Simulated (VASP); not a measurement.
# Si8H: work function with PBE

Slab: Si8H, a slab with vacuum.

```
Si H
1.0
     3.86690    0.00000    0.00000
    -1.93345    3.34883    0.00000
     0.00000    0.00000   29.62529
Si H
8 1
Direct
  0.00000 0.00000 0.35353
  0.66667 0.33333 0.37921
  0.66667 0.33333 0.45904
  0.33333 0.66667 0.48566
  0.33333 0.66667 0.56580
  0.00000 0.00000 0.59194
  0.00000 0.00000 0.67250
  0.66667 0.33333 0.69360
  0.00000 0.00000 0.30276
```

The cell was built by a generator and needn't be a form met in nature.

```yaml
Program: VASP 6.6.1
Task: work function
Functional: PBE
Potentials_or_basis: VASP PAW PBE potentials, release 64 (Si, H)
Cutoff: 520 eV
k_mesh: 10 × 10 × 1
Occupations: gaussian, width 0.05 eV
Spin: no spin polarisation
Dipole_correction: yes
Further_INCAR_settings: ALGO = Fast; EDIFF = 1e-07
```

- Band gap on the k mesh: none (metal or under the smearing width)
- Work function of the upper face: 4.60 eV
- Work function of the lower face: 4.37 eV

Forces on the atoms (eV/Å):
```
Si   0.000  0.000 -0.001
Si   0.000  0.000  0.001
Si   0.000  0.000 -0.001
Si   0.000  0.000 -0.002
Si   0.000  0.000  0.002
Si   0.000  0.000 -0.001
Si   0.000  0.000 -0.002
Si   0.000  0.000  0.002
H    0.000  0.000  0.000
```

Levels at points of the mesh, in eV from the Fermi level:
```csv
k point,band 14,band 15,band 16,band 17,band 18,band 19
"(0.00, 0.00, 0.00)",-0.77,-0.41,-0.41,0.39,1.29,1.58
"(0.50, 0.00, 0.00)",-2.21,-2.10,-1.62,-0.21,0.63,1.01
```

Wall time 77 s on 2 MPI ranks on AMD EPYC 9R45 96-Core Processor (Zen 5) (shared host), peak memory 0.48 GiB a rank.
